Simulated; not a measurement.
WC-type RaS

Computed with an electronic-structure code (plane waves, PAW, 600 eV cutoff): PBE, scalar-relativistic, no spin polarisation, 6×6×6 k-mesh, Gaussian smearing of 0.05 eV. The datasets are the program's generated set soft_2.

```
Ra S
1.0
     4.49437    0.00000    0.00000
    -2.24719    3.89224    0.00000
     0.00000    0.00000    4.08741
Ra S
1 1
Direct
  0.00000 0.00000 0.00000
  0.66667 0.33333 0.50000
```

This is a trial structure: the heavier alkaline earths' oxides and chalcogenides take the rock-salt structure.

The geometry was relaxed with PBE and stays fixed; the gap of the first row includes a band path, the others are on their meshes. A negative pressure means that the level wants a smaller cell.

| level | k-mesh | gap (eV) | P (GPa) | rough cost (core-min) |
| --- | --- | --- | --- | --- |
| PBE | 6×6×6 | 2.03 | 0.0 | – |
| PBEsol | 6×6×6 | 1.89 | -1.8 | 0.2 |
| r²SCAN | 6×6×6 | 2.44 | -0.1 | 0.3 |

Task: What do the gap and the pressure become under PBE with spin–orbit coupling (6×6×6)?

Result: Gap 2.01 eV, pressure -0.1 GPa; cost about 60 core-seconds.

Task: Give the gap and the pressure for LDA (6×6×6).

Result: Gap 1.75 eV, pressure -2.9 GPa; cost roughly 14 core-seconds.

**Reading the ladder.**

To first order a pressure P at this geometry moves the equilibrium volume by ΔV/V ≈ P/B0, with B0 = 36 GPa from PBE's equation of state: PBE with spin–orbit coupling −0.13/35.5 = −0.4 %, about 35.6 Å³/atom; r²SCAN −0.12/35.5 = −0.3 %, about 35.6 Å³/atom; PBEsol −1.83/35.5 = −5.2 %, about 33.9 Å³/atom; LDA −2.94/35.5 = −8.3 %, about 32.8 Å³/atom (from 35.75). These are estimates, not relaxations, and those over 6 % overshoot where the cell shrinks, since it stiffens.

The pressures rise from LDA over PBEsol to PBE. The gradient terms favour an uneven density and so weaken the binding; PBEsol's are smaller than PBE's, and LDA has none.

Spin–orbit coupling leaves the gap on the mesh nearly as it is, so the states at the edges carry little orbital momentum on heavy atoms, or both edges shift alike.

Kohn–Sham gaps of semilocal functionals lie under measured ones, often by a third or more.

Pressures are a third of the stress tensor's trace; costs are rough, on shared cores.
